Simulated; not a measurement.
# Polymorphs of Na₂P

The calculation used DFT PBE, scalar-relativistic, plane waves, PAW. All cells share a 420 eV cutoff and Γ-centred k meshes spaced at most about 0.3 Å⁻¹ (about 0.25 or finer for metals, 2π included). No spin polarisation.

Energies over the elements count from the elements' standard structures at the same level, with no fitted energy shifts. The references include black phosphorus.

Temperature and zero-point effects are left out. The comparison covers the computed candidates alone. In I4/mmm an odd number of electrons in the primitive cell allows no gap without spin; a larger cell or a magnetic state could open one. The reference form of P is held partly by dispersion forces, which this level lacks.

Invented guesses were relaxed alike, and ends that match in structure were merged. ΔE counts from the first row. Coordination counts P atoms around Na (those within 1.25 times the shortest such distance or 1.15 times the sum of covalent radii). The ends were matched against large subsets of the Crystallography Open Database and the Materials Project, so a missing match doesn't prove that a structure is unreported.

```
#                         reached from                     type and space group  atoms  Å³/atom  coordination  ΔE (meV/atom)  gap on mesh (eV)  in databases
1                   Cr2B type (I4/mcm)                         I4/mcm (No. 140)      6     24.5          Na 4              0              0.00      no match
2                  Ba2Hg type (I4/mmm)                         I4/mmm (No. 139)      3     21.5          Na 5             67              0.00      no match
3  anti-beta-cristobalite type (Fd-3m)  anti-beta-cristobalite, Fd-3m (No. 227)      6     82.0          Na 2            511              0.00      no match
```

The lowest: Space group I4/mcm (No. 140), tetragonal, a = 6.896 Å, c = 6.195 Å. Na is surrounded by 4 P at 2.92 Å, 2 Na at 3.22 Å and 4 Na at 3.50 Å; P has 8 Na at 2.92 Å and 2 P at 3.10 Å. Its energy over the elements is −0.22 eV/atom. A negative formation energy is needed for stability but isn't enough: competing phases decide. An observed structure of this formula, if there is one, may be missing.

```cif
data_structure
_symmetry_space_group_name_H-M 'P 1'
_symmetry_Int_Tables_number 1
_cell_length_a 5.7767
_cell_length_b 5.7767
_cell_length_c 5.7767
_cell_angle_alpha 106.708
_cell_angle_beta 106.708
_cell_angle_gamma 115.152
_cell_volume 147.29
loop_
_atom_site_label
_atom_site_type_symbol
_atom_site_fract_x
_atom_site_fract_y
_atom_site_fract_z
_atom_site_occupancy
Na1 Na 0.70534 0.20534 0.91068 1
Na2 Na 0.20534 0.29466 0.50000 1
Na3 Na 0.29466 0.79466 0.08932 1
Na4 Na 0.79466 0.70534 0.50000 1
P1 P 0.25000 0.25000 0.00000 1
P2 P 0.75000 0.75000 0.00000 1
```

The second: Space group I4/mmm (No. 139), tetragonal, a = 3.790 Å, c = 8.986 Å. Na has 1 Na at 2.79 Å, 5 P at 3.02–3.10 Å and 4 Na at 3.17 Å; around P lie 10 Na at 3.02–3.10 Å and 4 P at 3.79 Å. Counting P atoms around Na, the first has Na 4 and the second has Na 5. Cells relaxed within their symmetry can be saddle points. Some structure types and database cells were kept out of the candidates from the start, so a known form may be missing.
